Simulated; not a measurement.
**73Ge nuclear quadrupole resonance in Ge2Pt at a changed volume**

Cell: a COD entry, relaxed with PBE at fixed cell and then changed (volume scaled by 0.96, ions relaxed).

```cif
data_structure
_symmetry_space_group_name_H-M 'P 1'
_symmetry_Int_Tables_number 1
_cell_length_a 5.7009
_cell_length_b 6.1132
_cell_length_c 2.8746
_cell_angle_alpha 90.000
_cell_angle_beta 90.000
_cell_angle_gamma 90.000
_cell_volume 100.18
loop_
_atom_site_label
_atom_site_type_symbol
_atom_site_fract_x
_atom_site_fract_y
_atom_site_fract_z
_atom_site_occupancy
Ge1 Ge 0.16443 0.62792 0.00000 1
Ge2 Ge 0.83557 0.37208 0.00000 1
Ge3 Ge 0.33557 0.12792 0.50000 1
Ge4 Ge 0.66443 0.87208 0.50000 1
Pt5 Pt 0.00000 0.00000 0.00000 1
Pt6 Pt 0.50000 0.50000 0.50000 1
```

Atom numbers follow the list; atoms alike are taken as one site, whose name carries the number of the first.

Computed with an electronic-structure code: DFT, PBE, plane waves and PAW, scalar-relativistic, 420 eV cutoff, Γ-centred 8×8×16 k-points, Fermi–Dirac smearing 0.05 eV.

73Ge: I = 9/2, Q = -196.0 mb (year-2017 value). Static lattice, zero field.

Q: The simulated lines lie at 3.80, 4.55, 5.81, 7.99, 8.35 MHz. What are |C_Q|, η and |V_zz| at Ge?

A: For I = 9/2 and η = 0 the lines are |C_Q|/24 times 1, 2, 3 and 4; η shifts the lowest up most. At large η the states mix, and weaker lines appear at sums of the main ones; lines under 5 % of the strongest are left out. Here |C_Q| = 48.9 MHz, η = 0.50 and |V_zz| = 10.32 × 10²¹ V/m². The calculation gives V_zz positive; the lines don't show the sign. The site has 3 Ge at 2.44–2.87 Å, 3 Pt at 2.46–2.52 Å.

With no gap above 0.1 eV, as in a metal, the gradients converge slowly in k; expect changes of a tenth or more on a denser mesh. Without spin–orbit coupling the gradients at and beside Pt can be off by some per cent, at some sites by more. At this changed cell the PBE pressure is 13 GPa.

Run time: the run behind this (6 atoms in its input) took 48 s of wall time on one thread of AMD EPYC 9R45 (Zen 5), with a peak memory of 1.3 GiB. The command was `dft run input.yaml --threads 1 --pin off --max-ram 3072MiB --backend cpu --events-out ev --progress --plain --runs-dir out`. The host was shared, so the time is rough. The program was a development build.
